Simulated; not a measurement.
A run on an ordered 8-atom cell of AlB3P4 on the zincblende lattice (P-43m) left the output below. The geometry is the r2SCAN minimum.

The cell:
```
CELL_PARAMETERS angstrom
4.80309 0.00000 0.00000
0.00000 4.80309 0.00000
0.00000 0.00000 4.80309
ATOMIC_POSITIONS crystal
B 0.50000 0.00000 0.00000
P 0.76786 0.23214 0.23214
B 0.00000 0.50000 0.00000
P 0.23214 0.76786 0.23214
B 0.00000 0.00000 0.50000
P 0.23214 0.23214 0.76786
Al 0.50000 0.50000 0.50000
P 0.76786 0.76786 0.76786
```

The log, with set-up remarks and timings taken out:
```
scf.n_extra_bands = 6 over 16 filled bands (N_el = 32.0): the run solves 22 bands
Pseudopotential: B, paw, valence charge 3, recommended cutoff 420 eV (normal)
Pseudopotential: P, paw, valence charge 5, recommended cutoff 420 eV (normal)
Pseudopotential: Al, paw, valence charge 3, recommended cutoff 420 eV (normal)
Functional definition: PBE0
Crystal: 8 atoms, lattice volume = 110.805 Å³
Basis set: ecut = 420 eV, 2109 PW (Γ)
Symmetry: 24 space group operations
Space group: P-43m (ITA 215)
k-points: 10 of 64 (time reversal used)
hybrid outer 1: dexx = +2.078e-2 eV, tail = 1.83e-5 eV
hybrid outer 2: dexx = +2.269e-6 eV, tail = 4.02e-9 eV, Δε = 1.39e-3 eV, ΔF = 1.36e-3 eV/Å
hybrid SCF converged: 2 outer / 11 inner (+4 warm-up)
Free energy (F): -4033.657805 eV
Fermi energy:    7.329656 eV
--- Per-component energies (eV) ---
  E_band       = 16.304586
  E_kinetic    = 451.160335
  E_local      = -305.785865
  E_nonlocal   = 177.658628
  E_hartree    = 84.828103
  E_xc         = -298.284258
  E_vxc        = -303.064530
  E_exx        = -65.414818
  E_paw        = -3004.586080
  E_vpaw       = -42.490250
  E_ewald      = -1072.866253
  E_core_change = -0.367597
--- Forces (eV/Å), atoms counted from 1 ---
  atom   1  B       0.00000      0.00000      0.00000
  atom   2  P       0.04949    -0.04949    -0.04949
  atom   3  B       0.00000      0.00000      0.00000
  atom   4  P     -0.04949      0.04949    -0.04949
  atom   5  B       0.00000      0.00000      0.00000
  atom   6  P     -0.04949    -0.04949      0.04949
  atom   7  Al      0.00000      0.00000      0.00000
  atom   8  P       0.04949      0.04949      0.04949
--- Stress (GPa, compression-positive) ---
       -1.214564       0.000000       0.000000
        0.000000      -1.214564       0.000000
        0.000000       0.000000      -1.214564
  P = ⅓ Tr σ = -1.2146 GPa (-12.146 kbar)
--- Band table (eV; the first three rows and the last of 10) ---
  k-point 0: bands = […, 3.1370, 3.1370, 3.1370, 7.3297, 7.3297, 7.3297, 9.7580, 9.8582, 9.8582, 9.8582, …]
  k-point 1: bands = […, 2.2997, 3.4367, 3.4367, 5.9726, 6.3691, 6.3691, 9.7413, 10.6526, 11.2387, 11.4269, …]
  k-point 2: bands = […, 2.9915, 3.6401, 3.9040, 3.9040, 5.4195, 5.4195, 10.2256, 10.4790, 12.4120, 13.3746, …]
  k-point 9: bands = […, 5.2040, 5.2040, 5.2040, 6.2859, 6.2859, 6.2859, 11.1504, 11.1504, 11.1504, 13.0093, …]
```

The file bands.tsv (bands near the Fermi energy, numbered from 0, rounded):
```tsv
# k_distance	band_11	band_12	band_13	band_14	band_15	band_16	band_17	band_18	band_19
# fermi_ev = 7.329656
# [0, 0, 0] at k_distance = 0.000000
# [0, 0.5, 0] at k_distance = 0.654078
# [0.5, 0.5, 0] at k_distance = 1.308156
# [0.5, 0.5, 0.5] at k_distance = 1.962234
# [0, 0, 0.166667] at k_distance = 2.984866
# levels_relative_to = fermi_ev
0.000	-4.193	-4.193	0.000	0.000	0.000	2.428	2.529	2.529	2.529
0.654	-3.690	-3.426	-3.426	-1.910	-1.910	2.896	3.149	5.082	6.045
1.308	-4.609	-3.071	-2.237	-1.401	-1.401	4.586	4.586	4.821	5.330
1.962	-2.126	-2.126	-1.044	-1.044	-1.044	3.821	3.821	3.821	5.680
2.985	-4.049	-4.049	-0.660	-0.503	-0.503	2.363	2.905	3.280	3.280
```
In order the rows are Γ, X, M, R, Γ–X (0.33).

Question: What input produced it? Give the YAML.

Answer:
```yaml
crystal:
  # lattice and atoms as above
kpoints:
  mp_grid: { grid: [4, 4, 4] }
  band_path:
    path:
      - [0.0, 0.0, 0.0]
      - [0.0, 0.5, 0.0]
      - [0.5, 0.5, 0.0]
      - [0.5, 0.5, 0.5]
      - [0.0, 0.0, 0.166667]
    npoints: 1
hamiltonian:
  xc: pbe0
scf:
  occupations: { method: fixed }
  n_extra_bands: 6
output:
  forces: true
  stress: true
  eigenvalues: true
```
The exchange loop and the term E_exx show exact exchange. A single point prints forces and stress when the output block asks for them. This is the file that was run, less any keys that only write grids; thresholds and some counts can't be read off the log exactly.

Command: `dft run input.yaml --threads 4 --pin off --max-ram 6451MiB --backend cpu --events-out ev --progress --plain --runs-dir out`. It took 40 s on 4 threads of Arm Neoverse V1 (shared host), load about 0.3 per core; peak host memory 1.5 GiB.

(Calculated; spin-unpolarised; the phase may be known or hypothetical.)

The stress of a hybrid is loosely converged in these runs.
